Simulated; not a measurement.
The elements of this relaxed trial crystal are hidden behind letters.

```
lattice vectors (Å)
  -3.0219    3.0219    6.0417
   3.0219   -3.0219    6.0417
   3.0219    3.0219   -6.0417
fractional positions
X 0.7500 0.2500 0.5000
X 0.2500 0.7500 0.5000
X 0.5000 0.5000 0.0000
Z 0.0000 0.0000 0.0000
Q 0.1285 0.1285 0.5127
Q 0.6158 0.6158 0.4873
Q 0.8715 0.3842 0.0000
Q 0.3842 0.8715 0.0000
```

These are results of an electronic-structure code, DFT PBE, scalar-relativistic, plane waves, PAW, not measurements. Cutoff 420 eV, Γ-centred 6×6×6 mesh (8-atom cell), Gaussian smearing of 0.02 eV, no spin polarisation.

- Space group: I-42m (No. 121)
- Conventional cell: a = 6.044 Å, c = 12.083 Å
- Volume per atom: 27.59 Å³
- Density: 3.77 g/cm³
- Formation energy: −1.099 eV/atom
- Gap on the 6×6×6 mesh of the 8-atom cell: 1.97 eV

Energies are uncorrected and count from the elements' standard states at the same level.

**Question.** X is an s-block element of period 3, Z is a d-block element of period 5 and Q is a p-block element of period 4. Which elements are they?

**Answer.** X = Mg, Z = Cd, Q = Se, so the formula is Mg3CdSe4. Density times volume gives a mean mass of 3.77 × 27.59/1.6605 = 62.6 u per atom, and this set has 62.7 u. Mg on a site of symmetry -4 has 4 Se at 2.60 Å; Cd is surrounded by 4 Se at 2.68 Å; Se is surrounded by 3 Mg at 2.59–2.60 Å and 1 Cd at 2.68 Å; 1 more site not described. Other sets within the hints have nearly the same mass, so mass alone doesn't settle it; this one was computed.

Kohn–Sham gaps at this level usually fall short of measured ones. A later test with randomly moved atoms came back to the same energy, though modes that don't fit the test's cell weren't probed.

Of two of the runs behind this (PBE cell relaxation; inputs of 8 atoms), the shorter needed 21 s of wall time and the longer 82 s, on one thread of Intel Xeon Platinum 8559C (Emerald Rapids). Launch command: `dft run input.yaml --threads 1 --pin off --max-ram 2560MiB --backend cpu --events-out ev --progress --plain --runs-dir out`. The hosts were shared, so the times are rough. The program was a development build.
